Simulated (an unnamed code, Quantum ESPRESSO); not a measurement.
# Band offsets of the CdTe/HgTe(110) superlattice, 5 + 5 layers, a = 6.507 Å, part 3 of 7

Aim: valence and conduction offsets of the CdTe/HgTe(110) superlattice, 5 + 5 layers, a = 6.507 Å from the line-up of mean potentials.

Quantum ESPRESSO 7.5; plane-wave DFT, LDA, GBRV ultrasoft pseudopotentials; cross-check by the unnamed code with PAW datasets.

So far. Step 3 (Self-consistent run of bulk CdTe): The run needed 8 iterations to bring the estimated error under 1e-07 Ry.

### Step 7. SCF with pw.x of bulk HgTe

System of this step: HgTe, zinc blende at a = 6.507 Å. The structure is cubic, space group F-43m (No. 216). Conventional cell: a = 6.507 Å, b = 6.507 Å, c = 6.507 Å, α = 90.00°, β = 90.00°, γ = 90.00°. Nearest to Hg lie 4 Te at 2.82 Å. Nearest to Te lie 4 Hg at 2.82 Å. Farther neighbours and most contacts between anions are not listed.

b.in reads:

```
&control
  prefix = 'b'
  outdir = './out'
  pseudo_dir = './pseudo'
  calculation = 'scf'
  tprnfor = .true.
/
&system
  ibrav = 0
  nat = 4
  ntyp = 2
  ecutwfc = 40
  ecutrho = 200
  occupations = 'smearing'
  smearing = 'fd'
  degauss = 0.002
/
&electrons
  conv_thr = 1e-07
  mixing_beta = 0.5
  electron_maxstep = 120
/
ATOMIC_SPECIES
  Hg  200.5920  hg_lda_v1.uspp.F.UPF
  Te  127.6000  te_lda_v1.uspp.F.UPF
CELL_PARAMETERS angstrom
  6.50700000000000 0.00000000000000 0.00000000000000
  0.00000000000000 4.60114382518086 0.00000000000000
  0.00000000000000 0.00000000000000 4.60114382518086
ATOMIC_POSITIONS crystal
  Hg  0.000000000000 0.000000000000 0.000000000000
  Te  0.250000000000 0.500000000000 0.000000000000
  Hg  0.500000000000 0.500000000000 0.500000000000
  Te  0.750000000000 0.000000000000 0.500000000000
K_POINTS automatic
  6 8 8 0 0 0
```

Command:

```sh
$ OMP_NUM_THREADS=1 mpirun -n 4 pw.x -nk 4 -in b.in > b.out
```

The program printed:

```text
[banner, memory and clock lines left out]
Program PWSCF v.7.5 starts

          URL

     Found identity + ( -0.5000 -0.5000 -0.5000) symmetry
     This is a supercell, fractional translations are disabled
     Message from routine setup:
     using ibrav=0 with symmetry is DISCOURAGED, use correct ibrav instead

     G-vector sticks info

     bravais-lattice index     =            0
     lattice parameter (alat)  =      12.2964  a.u.
     unit-cell volume          =     929.6276 (a.u.)^3
     number of atoms/cell      =            4
     number of atomic types    =            2
     number of electrons       =        36.00
     number of Kohn-Sham states=           22
     kinetic-energy cutoff     =      40.0000  Ry
     charge density cutoff     =     200.0000  Ry
     scf convergence threshold =      1.0E-07
     mixing beta               =       0.5000
     number of iterations used =            8  plain     mixing
     Exchange-correlation= SLA  PZ   NOGX NOGC
                           (   1   1   0   0   0   0   0)

     celldm(1)=  12.296448  celldm(2)=   0.000000  celldm(3)=   0.000000
     celldm(4)=   0.000000  celldm(5)=   0.000000  celldm(6)=   0.000000

     crystal axes: (cart. coord. in units of alat)
               a(1) = (   1.000000   0.000000   0.000000 )
               a(2) = (   0.000000   0.707107   0.000000 )
               a(3) = (   0.000000   0.000000   0.707107 )

     reciprocal axes: (cart. coord. in units 2 pi/alat)
               b(1) = (  1.000000  0.000000  0.000000 )
               b(2) = (  0.000000  1.414214  0.000000 )
               b(3) = (  0.000000  0.000000  1.414214 )

     PseudoPot. # 1 for Hg read from file:
     ./pseudo/hg_lda_v1.uspp.F.UPF
     Pseudo is Ultrasoft + core correction, Zval = 12.0
     Generated by new atomic code, or converted to UPF format
     Using radial grid of  985 points,  6 beta functions with:
                l(1) =   0
                l(2) =   0
                l(3) =   1
                l(4) =   1
                l(5) =   2
                l(6) =   2
     Q(r) pseudized with  8 coefficients,  rinner =    2.000   2.000   2.000
                                                       2.000   2.000

     PseudoPot. # 2 for Te read from file:
     ./pseudo/te_lda_v1.uspp.F.UPF
     Pseudo is Ultrasoft + core correction, Zval =  6.0
     Generated by new atomic code, or converted to UPF format
     Using radial grid of  891 points,  5 beta functions with:
                l(1) =   0
                l(2) =   0
                l(3) =   1
                l(4) =   1
                l(5) =   2
     Q(r) pseudized with  6 coefficients,  rinner =    1.800   1.800   1.800
                                                       1.800   1.800

     atomic species   valence    mass     pseudopotential
     Hg               12.00   200.59200     Hg( 1.00)
     Te                6.00   127.60000     Te( 1.00)

      8 Sym. Ops. (no inversion) found

   Cartesian axes

     site n.     atom                  positions (alat units)
         1        Hg     tau(   1) = (   0.0000000   0.0000000   0.0000000  )
         2        Te     tau(   2) = (   0.2500000   0.3535534   0.0000000  )
         3        Hg     tau(   3) = (   0.5000000   0.3535534   0.3535534  )
         4        Te     tau(   4) = (   0.7500000   0.0000000   0.3535534  )

     number of k points=    60  Fermi-Dirac smearing, width (Ry)=  0.0020
                       cart. coord. in units 2pi/alat
        k(    1) = (   0.0000000   0.0000000   0.0000000), wk =   0.0052083
        k(    2) = (   0.0000000   0.0000000   0.1767767), wk =   0.0208333
        k(    3) = (   0.0000000   0.0000000   0.3535534), wk =   0.0208333
        k(    4) = (   0.0000000   0.0000000   0.5303301), wk =   0.0208333
        k(    5) = (   0.0000000   0.0000000  -0.7071068), wk =   0.0104167
        k(    6) = (   0.0000000   0.1767767   0.1767767), wk =   0.0208333
        k(    7) = (   0.0000000   0.1767767   0.3535534), wk =   0.0416667
        k(    8) = (   0.0000000   0.1767767   0.5303301), wk =   0.0416667
        k(    9) = (   0.0000000   0.1767767  -0.7071068), wk =   0.0208333
        k(   10) = (   0.0000000   0.3535534   0.3535534), wk =   0.0208333
        k(   11) = (   0.0000000   0.3535534   0.5303301), wk =   0.0416667
        k(   12) = (   0.0000000   0.3535534  -0.7071068), wk =   0.0208333
        k(   13) = (   0.0000000   0.5303301   0.5303301), wk =   0.0208333
        k(   14) = (   0.0000000   0.5303301  -0.7071068), wk =   0.0208333
        k(   15) = (   0.0000000  -0.7071068  -0.7071068), wk =   0.0052083
        k(   16) = (   0.1666667   0.0000000   0.0000000), wk =   0.0104167
        k(   17) = (   0.1666667   0.0000000   0.1767767), wk =   0.0416667
        k(   18) = (   0.1666667   0.0000000   0.3535534), wk =   0.0416667
        k(   19) = (   0.1666667   0.0000000   0.5303301), wk =   0.0416667
        k(   20) = (   0.1666667   0.0000000  -0.7071068), wk =   0.0208333
        k(   21) = (   0.1666667   0.1767767   0.1767767), wk =   0.0416667
        k(   22) = (   0.1666667   0.1767767   0.3535534), wk =   0.0833333
        k(   23) = (   0.1666667   0.1767767   0.5303301), wk =   0.0833333
        k(   24) = (   0.1666667   0.1767767  -0.7071068), wk =   0.0416667
        k(   25) = (   0.1666667   0.3535534   0.3535534), wk =   0.0416667
        k(   26) = (   0.1666667   0.3535534   0.5303301), wk =   0.0833333
        k(   27) = (   0.1666667   0.3535534  -0.7071068), wk =   0.0416667
        k(   28) = (   0.1666667   0.5303301   0.5303301), wk =   0.0416667
        k(   29) = (   0.1666667   0.5303301  -0.7071068), wk =   0.0416667
        k(   30) = (   0.1666667  -0.7071068  -0.7071068), wk =   0.0104167
        k(   31) = (   0.3333333   0.0000000   0.0000000), wk =   0.0104167
        k(   32) = (   0.3333333   0.0000000   0.1767767), wk =   0.0416667
        k(   33) = (   0.3333333   0.0000000   0.3535534), wk =   0.0416667
        k(   34) = (   0.3333333   0.0000000   0.5303301), wk =   0.0416667
        k(   35) = (   0.3333333   0.0000000  -0.7071068), wk =   0.0208333
        k(   36) = (   0.3333333   0.1767767   0.1767767), wk =   0.0416667
        k(   37) = (   0.3333333   0.1767767   0.3535534), wk =   0.0833333
        k(   38) = (   0.3333333   0.1767767   0.5303301), wk =   0.0833333
        k(   39) = (   0.3333333   0.1767767  -0.7071068), wk =   0.0416667
        k(   40) = (   0.3333333   0.3535534   0.3535534), wk =   0.0416667
        k(   41) = (   0.3333333   0.3535534   0.5303301), wk =   0.0833333
[...]
4.5846   4.5847   6.5409   6.5410  10.3372  10.3375

          k = 0.3333 0.1768 0.1768 (  3966 PWs)   bands (ev):

    -6.1576  -5.8339  -1.6166  -1.5920  -1.5555  -1.5225  -1.4677  -1.3652
    -1.1794  -1.1428  -1.1205  -1.0668   0.9992   2.4210   3.3832   3.9183
     4.3454   5.1443   6.8907   7.7875   8.8727   9.4363

          k = 0.3333 0.1768 0.3536 (  3965 PWs)   bands (ev):

    -6.0546  -5.8020  -1.5884  -1.5720  -1.5165  -1.4843  -1.4568  -1.2661
    -1.1754  -1.1352  -1.1337  -0.9828   0.6536   1.7538   3.1885   4.0672
     4.1405   4.9925   6.8604   7.7609   9.7056  10.0055

          k = 0.3333 0.1768 0.5303 (  3973 PWs)   bands (ev):

    -5.9283  -5.7890  -1.5663  -1.5431  -1.5272  -1.5014  -1.2802  -1.1836
    -1.1440  -1.1429  -1.1206  -0.8452   0.2462   0.9513   3.3569   4.1332
     4.2329   4.5418   6.8414   7.3790   9.9463  10.0236

          k = 0.3333 0.1768-0.7071 (  3960 PWs)   bands (ev):

    -5.8291  -5.8291  -1.5458  -1.5455  -1.5193  -1.5190  -1.1916  -1.1914
    -1.1304  -1.1302  -0.9275  -0.9274   0.3312   0.3313   3.7940   3.7940
     4.3333   4.3334   7.0094   7.0095   9.9955   9.9956

          k = 0.3333 0.3536 0.3536 (  3971 PWs)   bands (ev):

    -5.9591  -5.7621  -1.5606  -1.5326  -1.4996  -1.4756  -1.3943  -1.2125
    -1.1721  -1.1561  -1.1159  -0.9079   0.5103   1.4451   2.8115   3.5567
     4.0960   4.6475   7.4554   7.8654   9.6198  10.1304

          k = 0.3333 0.3536 0.5303 (  3971 PWs)   bands (ev):

    -5.8451  -5.7365  -1.5322  -1.5079  -1.4938  -1.4571  -1.3021  -1.2064
    -1.1460  -1.1319  -1.0545  -0.7837   0.2555   0.8676   2.8247   3.3756
     4.0670   4.1719   7.6392   7.6629   9.5580   9.9336

          k = 0.3333 0.3536-0.7071 (  3966 PWs)   bands (ev):

    -5.7613  -5.7613  -1.5180  -1.5178  -1.4632  -1.4629  -1.2447  -1.2446
    -1.1281  -1.1279  -0.8487  -0.8487   0.3440   0.3442   3.1430   3.1430
     3.9888   3.9888   7.5996   7.5996   9.7004   9.7005

          k = 0.3333 0.5303 0.5303 (  3971 PWs)   bands (ev):

    -5.7508  -5.6910  -1.4906  -1.4854  -1.4556  -1.4166  -1.2960  -1.2402
    -1.1391  -1.1270  -0.9163  -0.6799   0.1544   0.5720   2.6496   3.0524
     3.6910   3.7950   7.7605   8.0444   9.2667   9.7372

          k = 0.3333 0.5303-0.7071 (  3966 PWs)   bands (ev):

    -5.6913  -5.6913  -1.4798  -1.4797  -1.4156  -1.4156  -1.2725  -1.2724
    -1.1320  -1.1317  -0.7182  -0.7182   0.2153   0.2155   2.8673   2.8673
     3.5285   3.5285   7.9632   7.9632   9.3718   9.3718

          k = 0.3333-0.7071-0.7071 (  3960 PWs)   bands (ev):

    -5.6617  -5.6617  -1.4628  -1.4627  -1.3989  -1.3989  -1.2776  -1.2773
    -1.1353  -1.1350  -0.6134  -0.6134   0.0754   0.0756   3.0294   3.0294
     3.1193   3.1194   8.1606   8.1607   9.1060   9.1060

          k =-0.5000 0.0000 0.0000 (  3992 PWs)   bands (ev):

    -6.0557  -6.0556  -1.6095  -1.6093  -1.5252  -1.5252  -1.5247  -1.5247
    -1.1900  -1.1897  -1.1247  -1.1241   2.1125   2.1126   4.2684   4.2684
     4.2685   4.2685   7.3946   7.3948   8.3810   8.3811

          k =-0.5000 0.0000 0.1768 (  3978 PWs)   bands (ev):

    -6.0274  -6.0274  -1.5937  -1.5934  -1.5294  -1.5289  -1.4894  -1.4890
    -1.1784  -1.1781  -1.1266  -1.1261   1.8556   1.8557   4.1857   4.1858
     4.3125   4.3126   7.3863   7.3864   8.7805   8.7806

          k =-0.5000 0.0000 0.3536 (  3952 PWs)   bands (ev):

    -5.9576  -5.9576  -1.5738  -1.5736  -1.5398  -1.5394  -1.3511  -1.3509
    -1.1475  -1.1472  -1.1306  -1.1302   1.2021   1.2022   4.2084   4.2084
     4.4229   4.4230   6.9935   6.9936   9.7500   9.7501

          k =-0.5000 0.0000 0.5303 (  3960 PWs)   bands (ev):

    -5.8857  -5.8857  -1.5607  -1.5604  -1.5508  -1.5504  -1.1656  -1.1651
    -1.1339  -1.1335  -1.0520  -1.0518   0.4808   0.4809   4.4252   4.4252
     4.5393   4.5394   6.4018   6.4019  10.3230  10.3237

          k =-0.5000 0.0000-0.7071 (  4012 PWs)   bands (ev):

    -5.8552  -5.8552  -1.5555  -1.5554  -1.5553  -1.5551  -1.1351  -1.1350
    -1.1347  -1.1346  -0.8727  -0.8726   0.1012   0.1013   4.5892   4.5892
     4.5896   4.5897   6.0887   6.0888  10.5233  10.5233

          k =-0.5000 0.1768 0.1768 (  3960 PWs)   bands (ev):

    -5.9992  -5.9992  -1.5780  -1.5778  -1.5314  -1.5313  -1.4543  -1.4541
    -1.1744  -1.1741  -1.1238  -1.1233   1.6888   1.6889   3.8066   3.8067
     4.5513   4.5513   7.4633   7.4634   9.1052   9.1053

          k =-0.5000 0.1768 0.3536 (  3966 PWs)   bands (ev):

    -5.9298  -5.9298  -1.5557  -1.5555  -1.5360  -1.5357  -1.3262  -1.3260
    -1.1656  -1.1652  -1.1098  -1.1096   1.1645   1.1646   3.6263   3.6263
     4.6507   4.6507   7.2488   7.2488   9.9763   9.9764

          k =-0.5000 0.1768 0.5303 (  3980 PWs)   bands (ev):

    -5.8582  -5.8582  -1.5436  -1.5434  -1.5387  -1.5386  -1.1702  -1.1698
    -1.1542  -1.1537  -1.0178  -1.0177   0.5044   0.5045   3.7748   3.7749
     4.5794   4.5794   6.8960   6.8960  10.2175  10.2178

          k =-0.5000 0.1768-0.7071 (  3968 PWs)   bands (ev):

    -5.8279  -5.8279  -1.5459  -1.5456  -1.5335  -1.5333  -1.1567  -1.1564
    -1.1374  -1.1370  -0.8551  -0.8549   0.1489   0.1490   3.9501   3.9502
     4.4477   4.4477   6.7539   6.7540  10.1759  10.1759

          k =-0.5000 0.3536 0.3536 (  3942 PWs)   bands (ev):

    -5.8612  -5.8612  -1.5254  -1.5251  -1.5201  -1.5201  -1.2492  -1.2489
    -1.1751  -1.1746  -1.0722  -1.0721   0.9476   0.9477   3.1027   3.1027
     4.5696   4.5697   7.5260   7.5261  10.2071  10.2072

          k =-0.5000 0.3536 0.5303 (  3966 PWs)   bands (ev):

    -5.7905  -5.7905  -1.5162  -1.5160  -1.4933  -1.4932  -1.2018  -1.2015
    -1.1535  -1.1530  -0.9384  -0.9384   0.5025   0.5026   3.0408   3.0409
     4.2627   4.2627   7.6187   7.6188  10.0278  10.0279

          k =-0.5000 0.3536-0.7071 (  3988 PWs)   bands (ev):

    -5.7606  -5.7606  -1.5144  -1.5141  -1.4824  -1.4823  -1.1942  -1.1939
    -1.1485  -1.1481  -0.7973  -0.7972   0.2223   0.2224   3.1429   3.1430
     4.0479   4.0479   7.6555   7.6556   9.8775   9.8776

          k =-0.5000 0.5303 0.5303 (  3960 PWs)   bands (ev):

    -5.7208  -5.7208  -1.4826  -1.4825  -1.4544  -1.4544  -1.2135  -1.2133
    -1.1618  -1.1614  -0.7934  -0.7934   0.3314   0.3316   2.7518   2.7519
     3.7904   3.7904   8.0939   8.0939  10.1063  10.1063

          k =-0.5000 0.5303-0.7071 (  3960 PWs)   bands (ev):

    -5.6913  -5.6913  -1.4706  -1.4705  -1.4369  -1.4368  -1.2111  -1.2110
    -1.1728  -1.1723  -0.6770  -0.6770   0.1642   0.1644   2.7945   2.7946
     3.5012   3.5012   8.2789   8.2790   9.9893   9.9894

          k =-0.5000-0.7071-0.7071 (  3928 PWs)   bands (ev):

    -5.6620  -5.6620  -1.4529  -1.4529  -1.4146  -1.4146  -1.2116  -1.2116
    -1.1903  -1.1898  -0.5734  -0.5734   0.0516   0.0519   2.9361   2.9361
     3.0565   3.0566   8.5154   8.5154  10.0491  10.0491

     the Fermi energy is     5.5785 ev

!    total energy              =    -268.14217932 Ry
     estimated scf accuracy    <       0.00000010 Ry
     smearing contrib. (-TS)   =      -0.00002615 Ry
     internal energy E=F+TS    =    -268.14215318 Ry

     The total energy is F=E-TS. E is the sum of the following terms:
     one-electron contribution =     -67.57984891 Ry
     hartree contribution      =      58.52670872 Ry
     xc contribution           =    -106.07670222 Ry
     ewald contribution        =    -153.01231077 Ry

     convergence has been achieved in   7 iterations

     Forces acting on atoms (cartesian axes, Ry/au):

     atom    1 type  1   force =     0.00000000    0.00000000    0.00000000
     atom    2 type  2   force =     0.00000037    0.00000000    0.00000000
     atom    3 type  1   force =     0.00000000    0.00000000    0.00000000
     atom    4 type  2   force =    -0.00000037    0.00000000    0.00000000

     Total force =     0.000001     Total SCF correction =     0.000104
     SCF correction compared to forces is large: reduce conv_thr to get better values

     XML data file, charge density, pseudopotentials, collected wavefunctions

```

Read from the output:

* free energy: -3648.2602 eV
* energy at zero smearing: -3648.2600 eV
* Fermi energy: 5.579 eV

(Part 3 of 7 ends here.)

[Logs are printed without paths, hosts, clocks, repeated set-up lines and the standing remarks that a program may print on its own settings, such as how far it seeks lower states.]

[Hosts, paths, dates, database ids (printed as entryN), source tags and the programs' standing remarks are cut or masked in the printed files.]

[Maps of the electrostatic potential energy from the unnamed code leave out the sawtooth potential of an applied field or a dipole correction, so their vacuum need not be flat; planar profiles and work functions include it.]
